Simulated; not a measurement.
# The perfect (5,0) SiC nanotube, part 2 of 3

Aim: is the (5,0) SiC nanotube a metal or a semiconductor?

DFT PBE, plane waves, PAW; relaxation of a wire's period (the session's first sound run).

So far. Step 2 (Relaxing the period): The cell's length comes to 5.296 Å with spin left out.

## (3) The wire at its relaxed period

This step: DFT PBE, plane waves, PAW; bands of a perfect wire.

At the relaxed period the bands are computed along the axis; those that cross an energy going forward count the channels that a perfect wire would open there.

input.yaml reads:

```yaml
crystal:
  lattice:
    - [11.734, 0.0, 0.0]
    - [0.0, 11.493, 0.0]
    - [0.0, 0.0, 5.2962794727]
  atoms:
    - { symbol: Si, position: [0.330713385, 0.625841525, 0.998815754] }
    - { symbol: Si, position: [0.330713385, 0.374158475, 0.998815754] }
    - { symbol: Si, position: [0.564757128, 0.703764662, 0.99882633] }
    - { symbol: Si, position: [0.564757128, 0.296235338, 0.99882633] }
    - { symbol: Si, position: [0.709187724, 0.5, 0.998749627] }
    - { symbol: C, position: [0.318822618, 0.634562242, 0.334549337] }
    - { symbol: C, position: [0.318822618, 0.365437758, 0.334549337] }
    - { symbol: C, position: [0.569332822, 0.718067787, 0.334475196] }
    - { symbol: C, position: [0.569332822, 0.281932213, 0.334475196] }
    - { symbol: C, position: [0.723667468, 0.5, 0.334583806] }
    - { symbol: Si, position: [0.290845821, 0.5, 0.498749627] }
    - { symbol: Si, position: [0.435276417, 0.703764662, 0.49882633] }
    - { symbol: Si, position: [0.435276417, 0.296235338, 0.49882633] }
    - { symbol: Si, position: [0.66932016, 0.625841525, 0.498815754] }
    - { symbol: Si, position: [0.66932016, 0.374158475, 0.498815754] }
    - { symbol: C, position: [0.276366077, 0.5, 0.834583806] }
    - { symbol: C, position: [0.430700723, 0.718067787, 0.834475196] }
    - { symbol: C, position: [0.430700723, 0.281932213, 0.834475196] }
    - { symbol: C, position: [0.681210927, 0.634562242, 0.834549337] }
    - { symbol: C, position: [0.681210927, 0.365437758, 0.834549337] }
kpoints:
  mp_grid: { grid: [1, 1, 16] }
  band_path: { path: ["Γ", Z], npoints: 90 }
scf:
  occupations: { method: fermi_dirac, width: 0.05 }
hamiltonian:
  xc: pbe
output:
  dos: { e_range: [-5, 4] }
  write_potential: true
  write_density: true
  volumetric_format: npy
```

Command:

```console
dft run input.yaml --threads 4 --pin off --max-ram 16384MiB --backend cpu --events-out ev --progress --plain --runs-dir out
```

Numbers of over 12 decimals in the logs are rounded to 6 here.

The program printed:

```text
[...]
Crystal: 20 atoms, lattice volume = 714.250 Å³
Basis set: ecut = 420 eV, 13961 PW (Γ)
Bands: 60, of which v1, the nominal top of the filled ones, is band 40 counted from 1 (39 counted from 0)
Symmetry: 4 space group operations
[...]
k-points: 9 of 16 (time reversal used)
[...]
SCF iter   1: F=—  HF=-8856.358142 eV  |F-HF|=—  |Δ(HF+E_count)|=         —  Δρ=3.57e-3  dr2=9.77e-2  ethr=1.77e-3  ⟨swp⟩=9.2  Hψ=3372  notcnv=0  defer=49
[...]
SCF iter   8: F=-8856.364245 eV  HF=-8856.364245 eV  |F-HF|=2.07e-9  |Δ(HF+E_count)|=   2.27e-8  Δρ=1.26e-6  dr2=1.39e-8  ethr=1.25e-10  ⟨swp⟩=3.0  Hψ=1023  notcnv=0
SCF 1 converged in 8 iterations: F = -8856.364245 eV  dr2 = 1.39e-8
[...]
NSCF: frozen V_eff on 91 k-points
WARN: The output density's exchange-correlation potential varies sharply where the density is thin. Do not read a vacuum level from v_tot or v_xc, or from such a field of the output density. On a cell that repeats whose density bears no net charge and no dipole along the vacuum's axis use v_es (v_loc + v_h of the components); under efield.dipole_correction with no amplitude use v_es + v_field, which holds any externa [...]
SCF converged after 8 iterations
Free energy (F): -8856.364245 eV
[...]
Internal energy: -8856.349841 eV  (E = F + TS)
E sigma→0 (E₀):  -8856.357043 eV
Entropy (-TS):   -0.014404 eV (-0.720 meV/atom)
Fermi energy:    -0.637604 eV
[...]
--- Band table (eV; the first three rows and the last of 9) ---
  k-point 0: bands = [... 36 lower, -1.3511, -1.3509, -0.7955, -0.7909, -0.5564, 1.0318, 1.0332, 1.5656, ... 16 higher]
  k-point 1: bands = [... 36 lower, -1.4107, -1.4102, -0.8093, -0.8046, -0.5002, 1.0814, 1.0835, 1.5996, ... 16 higher]
  k-point 2: bands = [... 36 lower, -1.5724, -1.5715, -0.8508, -0.8458, -0.3548, 1.2150, 1.2190, 1.6916, ... 16 higher]
  k-point 8: bands = [... 36 lower, -1.5269, -1.5269, -1.5129, -1.5129, 1.1458, 1.1458, 2.4384, 2.4384, ... 16 higher]
```

It took 92 s on 4 threads of Arm Neoverse V1, shared host; peak memory 2.7 GiB; 6.1 min of CPU time.

This step gave:

| Quantity | Value |
| --- | --- |
| energy at zero smearing | -8856.3570 eV |
| band gap | 0.2345 eV |

The electronic bands at the labelled points (eV, zero at the Fermi level):

```csv
point,band 37,band 38,band 39,band 40,band 41,band 42,band 43,band 44
Γ,-0.71,-0.71,-0.16,-0.15,0.08,1.67,1.67,2.20
halfway,-1.31,-1.29,-0.38,-0.37,0.70,2.25,2.26,2.56
Z,-0.89,-0.89,-0.88,-0.88,1.78,1.78,3.08,3.08
```

The gap is 0.235 eV, with spin left out.

The path shows a direct gap of 0.23 eV (valence top at Γ, conduction bottom at Γ).

## (4) Strain along the wire, period over the relaxed period 0.96, k-mesh 1×1×12

This step: DFT PBE, plane waves, PAW; relaxation at a fixed period.

The period is set to 0.96 times the relaxed one and the atoms relax within it: strain changes bond lengths and angles, which shifts the bands against each other. Against the first PBE run of this kind, the mesh along the wire has 12 points against 16.

The cell differs from the one that the last finished run ended in (c 5.296 → 5.084 Å).

input.yaml: that of step 3 with these lines changed.

```diff
@@ -4,3 +4,3 @@
     - [0.0, 11.493, 0.0]
-    - [0.0, 0.0, 5.2962794727]
+    - [0.0, 0.0, 5.0844282938]
   atoms:
@@ -27,3 +27,3 @@
 kpoints:
-  mp_grid: { grid: [1, 1, 16] }
+  mp_grid: { grid: [1, 1, 12] }
   band_path: { path: ["Γ", Z], npoints: 90 }
@@ -33,6 +33,6 @@
   xc: pbe
+relax:
+  max_steps: 40
+  f_tol: 0.02
 output:
-  dos: { e_range: [-5, 4] }
-  write_potential: true
-  write_density: true
-  volumetric_format: npy
+  stress: true
```

The program printed:

```text
Warning: output.stress: scf.convergence.dr2_threshold = 1e-7 eV (the SCF's general default) is looser than the 2e-9 eV advised for a printed stress (1e-10 eV for each atom of the cell: 20). What an SCF threshold leaves in a stress goes as its square root, and in the free energy as the threshold itself, and one threshold admits the most on a small cell: [figures from the program's tests cut] Every solve of this run an [...]
[...]
Crystal: 20 atoms, lattice volume = 685.680 Å³
Basis set: ecut = 420 eV, 13449 PW (Γ), exchange–correlation on 160×160×72 points (8 copies of the dense FFT grid, shifted against one another)
Bands: 60, of which v1, the nominal top of the filled ones, is band 40 counted from 1 (39 counted from 0)
Symmetry: 4 space group operations
[...]
k-points: 7 of 12 (time reversal used)
[...]
SCF iter   1: F=—  HF=-8855.523653 eV  |F-HF|=—  |Δ(HF+E_count)|=         —  Δρ=3.77e-3  dr2=1.08e-1  ethr=1.77e-3  ⟨swp⟩=9.6  Hψ=2637  notcnv=0  defer=47
[...]
SCF iter   6: F=-8855.526528 eV  HF=-8855.526527 eV  |F-HF|=2.50e-7  |Δ(HF+E_count)|=   1.05e-6  Δρ=1.17e-5  dr2=1.00e-6  ethr=1.25e-8  ⟨swp⟩=5.0  Hψ=1501  notcnv=0
SCF 1 converged in 6 iterations: F = -8855.526528 eV  dr2 = 1.00e-6
[...]
relax step   1: F+E_penalty+E_count = -8855.52652766 eV  Δ(F+E_penalty+E_count) = +0.000e0 eV  max|allowed force component| = 1.030e0 eV/Å  Δτ_max = 0.0000 Å  (6 SCF iters, dr2 threshold 1.00e-5 eV, accepted)
[...]
SCF iter   4: F=-8855.712037 eV  HF=-8855.712031 eV  |F-HF|=6.00e-6  |Δ(HF+E_count)|=   4.70e-5  Δρ=6.66e-5  dr2=4.37e-5  ethr=8.28e-8  ⟨swp⟩=3.3  Hψ=1629  notcnv=0
SCF 2 converged in 4 iterations: F = -8855.712037 eV  dr2 = 4.37e-5
[...]
relax step   2: F+E_penalty+E_count = -8855.71203716 eV  Δ(F+E_penalty+E_count) = -1.855e-1 eV  max|allowed force component| = 5.931e-1 eV/Å  Δτ_max = 0.0243 Å  (4 SCF iters, dr2 threshold 6.63e-5 eV, accepted)
SCF iter   1: F=—  HF=-8855.826269 eV  |F-HF|=—  |Δ(HF+E_count)|=         —  Δρ=3.01e-3  dr2=9.21e-2  ethr=8.14e-4  ⟨swp⟩=4.4  Hψ=904  notcnv=0  defer=92
[...]
SCF iter   5: F=-8855.798042 eV  HF=-8855.798047 eV  |F-HF|=5.52e-6  |Δ(HF+E_count)|=   1.37e-5  Δρ=3.75e-5  dr2=1.42e-5  ethr=2.75e-8  ⟨swp⟩=5.0  Hψ=1538  notcnv=0
SCF 3 converged in 5 iterations: F = -8855.798042 eV  dr2 = 1.42e-5
[...]
relax step   3: F+E_penalty+E_count = -8855.79804164 eV  Δ(F+E_penalty+E_count) = -8.600e-2 eV  max|allowed force component| = 4.487e-2 eV/Å  Δτ_max = 0.0255 Å  (5 SCF iters, dr2 threshold 2.20e-5 eV, accepted)
[...]
relax step   4: F+E_penalty+E_count = -8855.79923461 eV  Δ(F+E_penalty+E_count) = -1.193e-3 eV  max|allowed force component| = 2.282e-2 eV/Å  Δτ_max = 0.0065 Å  (6 SCF iters, accepted)
SCF iter   1: F=—  HF=-8855.799381 eV  |F-HF|=—  |Δ(HF+E_count)|=         —  Δρ=1.97e-4  dr2=6.04e-4  ethr=7.08e-6  ⟨swp⟩=2.1  Hψ=732  notcnv=0  defer=90
[...]
SCF iter   5: F=-8855.799583 eV  HF=-8855.799583 eV  |F-HF|=7.62e-9  |Δ(HF+E_count)|=   5.89e-8  Δρ=1.94e-6  dr2=3.30e-8  ethr=1.25e-10  ⟨swp⟩=5.0  Hψ=1509  notcnv=0
SCF 5 converged in 5 iterations: F = -8855.799583 eV  dr2 = 3.30e-8
[...]
relax step   5: F+E_penalty+E_count = -8855.79958296 eV  Δ(F+E_penalty+E_count) = -3.484e-4 eV  max|allowed force component| = 1.578e-3 eV/Å  Δτ_max = 0.0020 Å  (5 SCF iters, accepted)
[...]
the band table was solved once a step of the walk had ended and its energy, with any forces and stress, was formed, with the checks that follow a solve (3105 applications of the Hamiltonian). They found nothing against the state; the energy, forces and stress were not computed again (output.eigenvalues in the input reference)
[...]
SCF converged after 5 iterations
Free energy (F): -8855.799583 eV
[...]
Internal energy: -8855.797167 eV  (E = F + TS)
E sigma→0 (E₀):  -8855.798375 eV
Entropy (-TS):   -0.002416 eV (-0.121 meV/atom)
Fermi energy:    -0.487068 eV
[...]
--- Forces (eV/Å), atoms counted from 1 ---
  atom   1  Si    -0.00083468     0.00053857     0.00147307
  atom   2  Si    -0.00083468    -0.00053857     0.00147307
  atom   3  Si     0.00039220     0.00102455     0.00106399
  atom   4  Si     0.00039220    -0.00102455     0.00106399
  atom   5  Si     0.00094896     0.00000000     0.00158236
  atom   6  C     -0.00092002     0.00043677    -0.00139642
  atom   7  C     -0.00092002    -0.00043677    -0.00139642
  atom   8  C      0.00042083     0.00084874    -0.00125796
  atom   9  C      0.00042083    -0.00084874    -0.00125796
  atom  10  C      0.00096856    -0.00000000    -0.00130378
  atom  11  Si    -0.00094896    -0.00000000     0.00158236
  atom  12  Si    -0.00039220     0.00102455     0.00106399
  atom  13  Si    -0.00039220    -0.00102455     0.00106399
  atom  14  Si     0.00083468     0.00053857     0.00147307
  atom  15  Si     0.00083468    -0.00053857     0.00147307
  atom  16  C     -0.00096856    -0.00000000    -0.00130378
  atom  17  C     -0.00042083     0.00084874    -0.00125796
  atom  18  C     -0.00042083    -0.00084874    -0.00125796
  atom  19  C      0.00092002     0.00043677    -0.00139642
  atom  20  C      0.00092002    -0.00043677    -0.00139642
  max |Σ_I F_I| component: 8.78e-5 eV/Å
--- Stress (GPa, compression-positive) ---
       -0.006351       0.000000      -0.000000
        0.000000      -0.001620       0.000000
       -0.000000       0.000000       6.339085
  P = ⅓ Tr σ = 2.1104 GPa (21.104 kbar)
--- Band table (eV; the first three rows and the last of 7) ---
  k-point 0: bands = [... 36 lower, -1.1695, -1.1678, -0.7623, -0.7586, -0.2730, 1.2621, 1.2650, 1.7285, ... 16 higher]
  k-point 1: bands = [... 36 lower, -1.2736, -1.2716, -0.7837, -0.7798, -0.2154, 1.3282, 1.3325, 1.7851, ... 16 higher]
  k-point 2: bands = [... 36 lower, -1.5439, -1.5415, -0.8498, -0.8451, -0.0601, 1.4996, 1.5069, 1.9300, ... 16 higher]
  k-point 6: bands = [... 36 lower, -1.4753, -1.4753, -1.4616, -1.4616, 1.2519, 1.2519, 2.6607, 2.6607, ... 16 higher]
--- Relaxed structure (5 steps of the walk, 5 accepted, 0 SCFs on fresh bases) ---
  F+E_penalty+E_count = -8855.79958296 eV   max|allowed force component| = 1.578e-3 eV/Å
  atoms:
    - { symbol: Si, position: [0.328865, 0.627244, 0.995068] }
    - { symbol: Si, position: [0.328865, 0.372756, 0.995068] }
    - { symbol: Si, position: [0.565475, 0.706034, 0.995087] }
    - { symbol: Si, position: [0.565475, 0.293966, 0.995087] }
    - { symbol: Si, position: [0.711466, 0.5, 0.994980] }
    - { symbol: C, position: [0.315378, 0.637131, 0.338286] }
    - { symbol: C, position: [0.315378, 0.362869, 0.338286] }
    - { symbol: C, position: [0.570642, 0.722239, 0.338264] }
    - { symbol: C, position: [0.570642, 0.277761, 0.338264] }
    - { symbol: C, position: [0.727860, 0.5, 0.338278] }
    - { symbol: Si, position: [0.288568, 0.5, 0.494980] }
    - { symbol: Si, position: [0.434559, 0.706034, 0.495087] }
    - { symbol: Si, position: [0.434559, 0.293966, 0.495087] }
    - { symbol: Si, position: [0.671168, 0.627244, 0.495068] }
    - { symbol: Si, position: [0.671168, 0.372756, 0.495068] }
    - { symbol: C, position: [0.272174, 0.5, 0.838278] }
    - { symbol: C, position: [0.429392, 0.722239, 0.838264] }
    - { symbol: C, position: [0.429392, 0.277761, 0.838264] }
    - { symbol: C, position: [0.684655, 0.637131, 0.838286] }
    - { symbol: C, position: [0.684655, 0.362869, 0.838286] }
```

Elapsed: 1.7 min, on 4 threads; peak memory 2.6 GiB; 6.9 min of CPU time.

Relaxation path:

```csv
step,energy less that of the first step (eV),largest force component (eV/Å)
1,0.0000,1.0296
2,-0.1855,0.5931
3,-0.2715,0.0449
4,-0.2727,0.0228
5,-0.2731,0.0016
```

The run keeps the 4 symmetry operations that it works with, so distortions that break them were not tested.

The atoms that moved most (Å):

```csv
atom,dx,dy,dz,length
C18,-0.015,-0.048,0.019,0.054
C9,0.015,-0.048,0.019,0.054
C17,-0.015,0.048,0.019,0.054
C8,0.015,0.048,0.019,0.054
C20,0.040,-0.030,0.019,0.054
C19,0.040,0.030,0.019,0.054
C7,-0.040,-0.030,0.019,0.054
C6,-0.040,0.030,0.019,0.054
```

Final coordinates:

```cif
data_structure
_symmetry_space_group_name_H-M 'P 1'
_symmetry_Int_Tables_number 1
_cell_length_a 11.7340
_cell_length_b 11.4930
_cell_length_c 5.0844
_cell_angle_alpha 90.000
_cell_angle_beta 90.000
_cell_angle_gamma 90.000
_cell_volume 685.68
loop_
_atom_site_label
_atom_site_type_symbol
_atom_site_fract_x
_atom_site_fract_y
_atom_site_fract_z
_atom_site_occupancy
Si1 Si 0.32887 0.62724 0.99507 1
Si2 Si 0.32887 0.37276 0.99507 1
Si3 Si 0.56547 0.70603 0.99509 1
Si4 Si 0.56547 0.29397 0.99509 1
Si5 Si 0.71147 0.50000 0.99498 1
C6 C 0.31538 0.63713 0.33829 1
C7 C 0.31538 0.36287 0.33829 1
C8 C 0.57064 0.72224 0.33826 1
C9 C 0.57064 0.27776 0.33826 1
C10 C 0.72786 0.50000 0.33828 1
Si11 Si 0.28857 0.50000 0.49498 1
Si12 Si 0.43456 0.70603 0.49509 1
Si13 Si 0.43456 0.29397 0.49509 1
Si14 Si 0.67117 0.62724 0.49507 1
Si15 Si 0.67117 0.37276 0.49507 1
C16 C 0.27217 0.50000 0.83828 1
C17 C 0.42939 0.72224 0.83826 1
C18 C 0.42939 0.27776 0.83826 1
C19 C 0.68466 0.63713 0.83829 1
C20 C 0.68466 0.36287 0.83829 1
```

Numbers from this step:

```yaml
energy_at_zero_smearing: -8855.7984 eV
band_gap: 0.4857 eV
```

Electronic bands along the path, in eV, zero at the Fermi level:

```csv
point,band 37,band 38,band 39,band 40,band 41,band 42,band 43,band 44
Γ,-0.68,-0.68,-0.28,-0.27,0.21,1.75,1.75,2.22
halfway,-1.41,-1.41,-0.48,-0.47,0.66,2.22,2.23,2.58
Z,-0.99,-0.99,-0.97,-0.97,1.74,1.74,3.15,3.15
```

The gap is 0.486 eV, against 0.235 eV under PBE at the relaxed period.

## (5) At a strained period, period over the relaxed period 0.98, k-mesh 1×1×12

The period is set to 0.98 times the relaxed one and the atoms relax within it: strain changes bond lengths and angles, which shifts the bands against each other. Against the first PBE run of this kind, the mesh along the wire has 12 points against 16.

The cell differs from the one that the last finished run ended in (c 5.084 → 5.190 Å).

input.yaml: that of step 4 with these lines changed.

```diff
@@ -4,3 +4,3 @@
     - [0.0, 11.493, 0.0]
-    - [0.0, 0.0, 5.0844282938]
+    - [0.0, 0.0, 5.1903538832]
   atoms:
```

The program printed:

```text
[...]
Crystal: 20 atoms, lattice volume = 699.965 Å³
Basis set: ecut = 420 eV, 13701 PW (Γ), exchange–correlation on 160×160×72 points (8 copies of the dense FFT grid, shifted against one another)
Bands: 60, of which v1, the nominal top of the filled ones, is band 40 counted from 1 (39 counted from 0)
Symmetry: 4 space group operations
[...]
- { symbol: Si, position: [0.434900, 0.295136, 0.497106] }
    - { symbol: Si, position: [0.670308, 0.626533, 0.497112] }
    - { symbol: Si, position: [0.670308, 0.373467, 0.497112] }
    - { symbol: C, position: [0.274377, 0.500000, 0.836276] }
    - { symbol: C, position: [0.430108, 0.719886, 0.836198] }
    - { symbol: C, position: [0.430108, 0.280114, 0.836198] }
    - { symbol: C, position: [0.682817, 0.635717, 0.836256] }
    - { symbol: C, position: [0.682817, 0.364283, 0.836256] }
[key lines of the parts left out:]
SCF converged after 4 iterations
Free energy (F): -8856.223658 eV
Fermi energy:    -0.559460 eV
P = ⅓ Tr σ = 1.0615 GPa (10.615 kbar)
```

Wall time 99 s (4 threads); peak memory 2.7 GiB; 6.5 min of CPU time.

The steps of the relaxation:

```csv
step,energy less that of the first step (eV),largest force component (eV/Å)
1,0.0000,0.4396
2,-0.0403,0.2532
3,-0.0575,0.0146
4,-0.0576,0.0147
```

Forces are held to the 4 operations that the run works with; a distortion that breaks them can't arise in this run.

The atoms that moved most (Å):

```csv
atom,dx,dy,dz,length
C10,0.023,0.000,0.009,0.025
C16,-0.023,0.000,0.009,0.025
C7,-0.019,-0.013,0.009,0.025
C20,0.019,-0.013,0.009,0.025
C6,-0.019,0.013,0.009,0.025
C19,0.019,0.013,0.009,0.025
C9,0.007,-0.021,0.009,0.024
C18,-0.007,-0.021,0.009,0.024
```

The relaxed structure:

```xyz
20
Lattice="11.7340 0.0000 0.0000 0.0000 11.4930 0.0000 0.0000 0.0000 5.1904" Properties=species:S:1:pos:R:3
Si    3.8690    7.2007    5.1754
Si    3.8690    4.2923    5.1754
Si    6.6313    8.1010    5.1753
Si    6.6313    3.3920    5.1753
Si    8.3360    5.7465    5.1750
C     3.7222    7.3063    1.7453
C     3.7222    4.1867    1.7453
C     6.6875    8.2736    1.7450
C     6.6875    3.2194    1.7450
C     8.5148    5.7465    1.7454
Si    3.3984    5.7465    2.5799
Si    5.1031    8.1010    2.5802
Si    5.1031    3.3920    2.5802
Si    7.8654    7.2007    2.5802
Si    7.8654    4.2923    2.5802
C     3.2195    5.7465    4.3406
C     5.0469    8.2736    4.3402
C     5.0469    3.2194    4.3402
C     8.0122    7.3063    4.3405
C     8.0122    4.1867    4.3405
```

The gap is 0.358 eV, against 0.235 eV under PBE at the relaxed period.

(Part 2 of 3 ends here.)

[Logs are printed without paths, hosts, clocks, repeated set-up lines and the standing remarks that a program may print on its own settings, such as how far it seeks lower states.]

[Hosts, paths, dates, database ids (printed as entryN), source tags and the programs' standing remarks are cut or masked in the printed files.]
